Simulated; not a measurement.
Recipe of this trial structure of AlH3: 6-connected net, bridging atoms on its edges, bridges bent (P4_132, No. 213). Lengths were set from tabulated atomic sizes, so they are only a guess.

```cif
data_structure
_symmetry_space_group_name_H-M 'P 1'
_symmetry_Int_Tables_number 1
_cell_length_a 5.5346
_cell_length_b 5.5346
_cell_length_c 5.5346
_cell_angle_alpha 90.000
_cell_angle_beta 90.000
_cell_angle_gamma 90.000
_cell_volume 169.54
loop_
_atom_site_label
_atom_site_type_symbol
_atom_site_fract_x
_atom_site_fract_y
_atom_site_fract_z
_atom_site_occupancy
Al1 Al 0.87500 0.12500 0.62500 1
Al2 Al 0.37500 0.37500 0.37500 1
Al3 Al 0.12500 0.62500 0.87500 1
Al4 Al 0.62500 0.87500 0.12500 1
H1 H 0.62500 0.29472 0.54472 1
H2 H 0.12500 0.20528 0.45528 1
H3 H 0.04472 0.87500 0.70528 1
H4 H 0.95528 0.37500 0.79472 1
H5 H 0.79472 0.95528 0.37500 1
H6 H 0.70528 0.04472 0.87500 1
H7 H 0.20528 0.45528 0.12500 1
H8 H 0.29472 0.54472 0.62500 1
H9 H 0.45528 0.12500 0.20528 1
H10 H 0.54472 0.62500 0.29472 1
H11 H 0.87500 0.70528 0.04472 1
H12 H 0.37500 0.79472 0.95528 1
```

Method: DFT PBE, scalar-relativistic, plane waves, PAW. Cutoff 420 eV, Gaussian smearing, Γ-centred meshes. Cell and atoms relax on a converged mesh. The steps can't lower the symmetry of their start. No spin polarisation.

A guess keeps its type if space group and coordination stay and the shape of the cell changes little (axis ratios within about 15 %, angles within 6°); the volume may change.

**Question.** Will the relaxed cell still be of the starting type?

**Answer.** It keeps its type. The symmetry stays P4_132 (No. 213). The volume per atom stays near 10.6 Å³. The shortest distance stays 1.73 Å (Al–H). Counting neighbours within 15 % of an atom's shortest distance, the start has Al 6, H 2 and the end Al 6, H 2.

Formation energies are uncorrected and refer to the elements' standard structures at the same level (H₂ as a molecule).

**Question.** At what energy does it end?

**Answer.** +0.056 eV/atom. The separate elements lie lower, so it is unstable against them.

The last run used a 4×4×4 mesh for its 16-atom cell and Gaussian smearing of 0.02 eV. With hydrogen, zero-point motion can shift formation energies by some tens of meV/atom. A later test with randomly moved atoms led to a structure 9 meV/atom lower, so this end is a saddle point or a shallow minimum.

Wall times with 16 atoms in the input, where recorded: PBE single point, 4.6 s; PBE cell relaxation, 14 s. They ran on one thread of Arm Neoverse V1. Launch command: `dft run input.yaml --threads 1 --pin off --max-ram 2560MiB --backend cpu --events-out ev --progress --plain --runs-dir out`. Each time covers all that its run computed. The hosts were shared, and the program was a development build.
